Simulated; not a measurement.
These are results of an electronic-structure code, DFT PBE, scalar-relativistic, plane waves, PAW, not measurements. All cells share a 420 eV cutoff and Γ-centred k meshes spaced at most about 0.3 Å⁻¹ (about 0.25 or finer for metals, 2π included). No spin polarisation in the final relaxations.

These are static total energies at zero pressure. All come from trial cells, and lower structures may exist.

Task: Order these relaxed structures of Li3Si2N by energy, lowest first, with the energy over the lowest of them.
A. Space group P-62m (No. 189), hexagonal, a = 5.134 Å, c = 5.964 Å. Around Li lie 4 Li at 2.58 Å, 2 Si at 2.76 Å and 2 Si at 3.01 Å; Si is surrounded by 1 N at 1.66 Å, 1 Si at 2.64 Å, 3 Li at 2.76 Å and 3 Li at 3.01 Å; around N lie 2 Si at 1.66 Å.
B. Space group Cmmm (No. 65), orthorhombic, a = 4.623 Å, b = 8.187 Å, c = 5.140 Å. Around Li on a site of symmetry mm2 lie 1 Li at 2.30 Å, 2 N at 2.58 Å, 2 Si at 2.64 Å and 3 Li at 2.71–2.84 Å; Li on a site of symmetry mmm is surrounded by 2 N at 2.57 Å, 4 Li at 2.71 Å and 4 Si at 3.09 Å; around Si lie 1 N at 1.71 Å, 2 Si at 2.41 Å, 2 Li at 2.64 Å and 6 Li at 3.09–3.10 Å; around N lie 2 Si at 1.71 Å and 6 Li at 2.57–2.58 Å.
C. Space group R-3m (No. 166), trigonal, a = 5.057 Å, c = 9.595 Å. Li is surrounded by 2 N at 2.17 Å, 2 Si at 2.49 Å, 4 Li at 2.53 Å and 4 Si at 2.79 Å; around Si lie 1 Si at 2.36 Å, 3 Li at 2.49 Å, 6 Li at 2.79 Å, 3 N at 2.95 Å and 3 Si at 3.04 Å; N is surrounded by 6 Li at 2.17 Å and 6 Si at 2.95 Å.
D. Space group R-3m (No. 166), trigonal, a = 4.775 Å, c = 11.752 Å. Li has 4 Li at 2.39 Å, 2 N at 2.39 Å, 2 Si at 2.58 Å and 4 Si at 2.95 Å; Si has 1 N at 1.74 Å, 3 Li at 2.58 Å, 3 Si at 2.79 Å and 6 Li at 2.95 Å; around N lie 2 Si at 1.74 Å and 6 Li at 2.39 Å.

Result: D (0 meV/atom), B (89 meV/atom), C (259 meV/atom), A (273 meV/atom). Forms: D R-3m; B Cmmm; C R-3m; A P-62m. Counting Li or Si atoms around N (for each partner element, those within 1.25 times its shortest distance or 1.15 times the sum of covalent radii, where it is the nearest in units of that sum or under 1.3; a plus sign parts groups by distance over the sum of covalent radii): D has N 2+6; B has N 2+6; C has N 6; A has N 2. B holds Si–Si chains (shortest 2.41 Å); C holds Si–Si pairs (shortest 2.36 Å) (bonds between like non-metal atoms; other contacts aren't counted).

For metals, differences of a few meV/atom aren't resolved. Cells relaxed within their symmetry can be saddle points. Some candidate types were left out of the draw beforehand, so a known form may be missing.

Time and hardware: 4 of the runs behind this (PBE cell relaxation; inputs of 6 atoms) took 13 to 26 s of wall time each, on one thread of AMD EPYC 9R45 (Zen 5). Launch command: `dft run input.yaml --threads 1 --pin off --max-ram 2560MiB --backend cpu --events-out ev --progress --plain --runs-dir out`. The hosts were shared with other jobs. The program was a development build.
